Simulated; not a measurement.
**Structures of Ba$_{3}$CaBe$_{2}$: which is lowest?**

Plane-wave DFT with scalar-relativistic PAW potentials, cutoff 420 eV, Γ-centred meshes chosen by cell and gap, Gaussian smearing with energies taken to zero width. Every cell was relaxed (cell and atoms) in a run of its own, within the symmetry of its start. Functional: PBE.

Relaxed structures (starts from databases or built by putting these elements on another compound's sites):
A. P6/mmm, 6 atoms in the computed cell, a = 8.308 Å, c = 4.295 Å; sites (symmetry × multiplicity) Ba mmm × 3, Ca 6/mmm × 1, Be -6m2 × 2; start: built
B. P6_3/mmc, 12 atoms in the computed cell, a = 4.255 Å, c = 31.950 Å; sites (symmetry × multiplicity) Ba -3m. × 2 + 3m. × 4, Ca -6m2 × 2, Be 3m. × 4; start: built

Rank them by energy. Could pressure change the order?

```csv
structure,group,E − E(lowest) (meV/atom),V (Å³/atom),gap on mesh (eV)
A,P6/mmm,0.0,42.79,0.00
B,P6_3/mmc,32,41.75,0.00
```

A is lowest, 32 meV/atom under B. The two lowest differ in volume by under 3 %, too little for a first-order estimate of what pressure does to that pair (other pairs aren't weighed here); with rigid cells even 3 % in favour of the higher one would need about 4 GPa. Other structures may lie lower than all of these, and vibrations aren't counted.

Spin-orbit coupling is left out, which matters for the bands of heavy elements.

Cost: of two timed runs behind this (PBE cell relaxation; inputs of 6 to 12 atoms), the shorter took 43 s of wall time and the longer 6 min, on one thread of Intel Xeon Platinum 8375C (Ice Lake). Launch command: `dft run input.yaml --threads 1 --pin off --max-ram 2560MiB --backend cpu --events-out ev --progress --plain --runs-dir out`. The hosts were shared, and the program was a development build.
